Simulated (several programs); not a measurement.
InSb (honeycomb monolayer) from semi-empirical methods to plane-wave DFT

InSb (honeycomb monolayer), relaxed with r2SCAN in the unnamed code, was computed with several methods. In-plane lattice: a = 4.630 Å, b = 4.630 Å, γ = 120.0°; thickness between the outer nuclei 0.72 Å. In has 3 Sb at 2.77 Å; Sb has 3 In at 2.77 Å. These are computed values for a spin-unpolarised cell that may be hypothetical; none is a measurement.

```
In Sb
1.0
     4.63043    0.00000    0.00000
    -2.31522    4.01007    0.00000
     0.00000    0.00000   24.60000
In Sb
1 1
Cartesian
  0.0000 2.6734 7.8404
  2.3152 1.3367 8.5596
```
The sheet repeats along a and b alone.

Gaps and times are for a single point on this cell. Times are rough, from shared hosts (AMD EPYC 7R13 Processor; Arm Neoverse V1; NVIDIA H100 80GB HBM3), and each method has its own mesh and cell size. A dagger marks a closed or tiny gap in a crystal that DFT finds insulating: a failure of the method or a wrong SCF state. PM6 (MOPAC), PM7 (MOPAC), GFN1-xTB (tblite), GFN2-xTB (tblite) treat a cluster of cells at its zone centre, which samples few k points: where these miss a band edge, the gap comes out too large for that reason alone. Gaps from k meshes are read at a limited set of points (mesh, symmetry points, PBE's band edges), so each method's own least gap may be somewhat smaller. xTB and the PM methods were fitted mostly to molecules, and can miss a solid's gap by electronvolts. Minimal bases can be far off for gaps. Times of the plane-wave ladder aren't listed, since it ran on unlike processors and cards. GLLB-SC's gap includes the derivative discontinuity. d marks a direct gap, i an indirect one (no mark: not told apart), a dash a value that wasn't computed or didn't pass its checks.

```csv
method,kind,gap (eV),atoms computed,processor time
PM6 (MOPAC),semi-empirical,7.88,cluster,–
PM7 (MOPAC),semi-empirical,5.54,cluster,–
GFN1-xTB (tblite),tight binding,0.29†,cluster,–
GFN2-xTB (tblite),tight binding,0.67,cluster,–
light PBE (260 eV and a coarse mesh),light plane-wave,0.67 d,2,3.3 s
PBE+SOC,semilocal,0.53 d,2,–
PBE/single zeta (GPAW),small basis,0.55 i,2,–
LDA,semilocal,0.60 d,2,–
PBE,semilocal,0.75 d,2,–
HSE06,hybrid,1.35 i,2,–
r2SCAN,semilocal,1.11 d,2,–
PBE0,hybrid,1.95 i,2,–
HSE06+SOC,hybrid,1.13 d,2,–
LC-ωPBE,hybrid,5.50 d,2,–
Hartree-Fock,exact exchange,6.31 i,2,–
GLLB-SC (GPAW),model potential,1.37,2,–
```

Against HSE06 (1.35 eV) and with closed or daggered gaps left aside, the nearest gap at the points sampled is that of GLLB-SC (GPAW) (+0.02 eV) and the farthest that of PM6 (MOPAC) (+6.53 eV). HSE06 is only a yardstick of convenience, and nearness to it can be luck.

Only the rows marked +SOC include spin-orbit coupling.
